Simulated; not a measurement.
# Energy, volume and coordination in Al4Ni

These are results of DFT PBE, scalar-relativistic, plane waves, PAW, not measurements. All cells share a 420 eV cutoff and Γ-centred k meshes spaced about 0.3 Å⁻¹ or finer (0.25 for metals, 2π included). No spin polarisation.

All energies are static (0 K, no zero-point motion). Rows are sorted by volume; energies count from the lowest form computed. Coordination counts all near atoms (those within 1.25 times the shortest distance at each site; a plus sign parts nearer from farther groups; a slash parts the counts of unlike sites).

```csv
row,form,source,atoms,coordination,V (Å³/atom),gap on mesh (eV),ΔE (meV/atom)
1,P-6m2,invented,5,"Al 10/3+9, Ni 6+6",15.4,0,127
2,R-3c,invented,10,"Al 2+7/11, Ni 8",15.7,0,?
3,P4/nmm,invented,10,"Al 4+6/2+9/12+1, Ni 8",15.8,0,0
4,P4/mcc,invented,10,"Al 2+7, Ni 10",15.9,0,64
5,Im-3m,invented,5,"Al 2+6, Ni 8",17.5,0,147
```

The cell of row 2:

Space group R-3c:H (No. 167). a = 7.307 Å, b = 7.307 Å, c = 10.197 Å, α = 90.00°, β = 90.00°, γ = 120.00°
| atom | site | symmetry | x | y | z |
| --- | --- | --- | --- | --- | --- |
| Al | 18e | .2 | 0.6216 | 0.0000 | 0.2500 |
| Al | 6a | 32 | 0.3333 | 0.6667 | 0.9167 |
| Ni | 6b | -3. | 0.0000 | 0.0000 | 0.0000 |

Q: How far above the lowest form does the open row lie?

A: 52 meV/atom, which puts it above row 3 and below row 4. Counting all near atoms, row 2 has Al 2+7/11, Ni 8 and the lowest form (row 3) has Al 4+6/2+9/12+1, Ni 8.

An observed structure of this formula, if there is one, may be missing.

The k mesh leaves some 4 meV/atom of noise in the energy of each metallic cell. Cells relaxed within their symmetry can be saddle points. Some candidate types were left out of the draw beforehand, so a known form may be missing.

Neither density nor the nickel count alone sets the order: the densest cell lies 127 meV/atom above the lowest, and eightfold nickel occurs in both the lowest and the highest form. The aluminium surroundings follow the energy better. From Im-3m through P4/mcc and R-3c to P4/nmm, the aluminium sites gain neighbours overall as the energy falls; P-6m2 breaks the pattern, with well-surrounded aluminium but a high energy.

This suggests a compromise between two kinds of bonding. Nickel d states hybridise with aluminium s and p states, which favours short Ni–Al contacts, while the nearly free-electron aluminium framework gains cohesion from close, many-sided packing. Im-3m probably pays for its open aluminium network, and P-6m2 for spreading nickel's bonding over twelve neighbours in two groups.

The ranking favours P4/nmm only among these forms. It doesn't show that Al4Ni would resist decomposition into aluminium and Al3Ni, the well-known aluminium-rich compound of this system.

Wall-clock times, where recorded: PBE cell relaxation (10 runs, 5 to 10 atoms), 8.9 s to 3 min each on one thread; PBE phonon run, 5.7 min on 3 threads. They ran on Intel Xeon Platinum 8375C (Ice Lake). Launch command of the longest: `dft run input.yaml --threads 3 --pin off --max-ram 7680MiB --backend cpu --events-out ev --progress --plain --runs-dir out`. Each time covers all that its run computed. The hosts were shared with other jobs. The program was a development build.
